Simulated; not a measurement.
The calculation used DFT PBE, scalar-relativistic, plane waves, PAW. All cells share a 420 eV cutoff and Γ-centred k meshes spaced at most about 0.3 Å⁻¹ (about 0.25 or finer for metals, 2π included). No spin polarisation.

Each guess is relaxed in cell and atoms at zero pressure, on a coarse mesh first where it starts far from rest and then on a converged one. The steps can't lower the symmetry of the start, but it can rise. Energies are static (0 K, no zero-point motion).

Two unrelaxed guesses for AlHCl4:

Guess 1.

```yaml
crystal:
  lattice:
    - [6.02349, 0.00000, 0.00000]
    - [-3.01174, 5.21649, 0.00000]
    - [0.00000, 0.00000, 4.54204]
  atoms:
    - { symbol: Al, position: [0.00000, 0.00000, 0.00000] }
    - { symbol: H, position: [0.33333, 0.66667, 0.00000] }
    - { symbol: Cl, position: [0.66667, 0.33333, 0.00000] }
    - { symbol: Cl, position: [0.50092, 0.00184, 0.50000] }
    - { symbol: Cl, position: [0.99816, 0.49908, 0.50000] }
    - { symbol: Cl, position: [0.50092, 0.49908, 0.50000] }
```

Guess 2.

```yaml
crystal:
  lattice:
    - [4.04331, 0.00000, 0.00000]
    - [0.00000, 4.04331, 0.00000]
    - [0.00000, 0.00000, 6.86825]
  atoms:
    - { symbol: Al, position: [0.50000, 0.50000, 0.50000] }
    - { symbol: H, position: [0.00000, 0.00000, 0.00000] }
    - { symbol: Cl, position: [0.00000, 0.00000, 0.60511] }
    - { symbol: Cl, position: [0.50000, 0.50000, 0.10526] }
    - { symbol: Cl, position: [0.50000, 0.50000, 0.89474] }
    - { symbol: Cl, position: [0.00000, 0.00000, 0.39489] }
```

Question: Do they relax into the same structure? If not, which is lower?

Answer: No. Guess 2 ends lower, by 1.18 eV/atom. Guess 1: P-6m2 at 23.8 Å³/atom → P-6m2 at 22.2 Å³/atom; Guess 2: P4/mmm at 18.7 Å³/atom → P4/mmm at 31.7 Å³/atom. Counting Cl or H atoms around Al (for each partner element, those within 1.25 times its shortest distance or 1.15 times the sum of covalent radii, where it is the nearest in units of that sum or under 1.3; the shortest distance is added where it is long for a bond), the end of guess 1 has Al 15 from 3.8 Å and the end of guess 2 has Al 2. End of guess 1. Conventional cell: a = 6.837 Å, c = 3.293 Å. Al is surrounded by 2 Al at 3.29 Å; around H lie 6 Cl at 2.35 Å (long contacts); Cl on a site of symmetry -6m2 has 6 Cl at 2.81 Å and 2 Cl at 3.29 Å; 1 more site not described. End of guess 2. Conventional cell: a = 5.199 Å, c = 7.027 Å. Al has 2 Cl at 2.00 Å; H has 2 Cl at 1.59 Å; around Cl on its first site lies 1 H at 1.59 Å; 1 more site not described.

Ends held by symmetry can be saddle points. No dispersion correction is applied, so the spacing and binding between layers, chains or molecules are poorly described (P4/mmm, P-6m2), and this can change margins and order among such cells. With hydrogen, zero-point motion can shift such differences by 10 meV/atom or more.
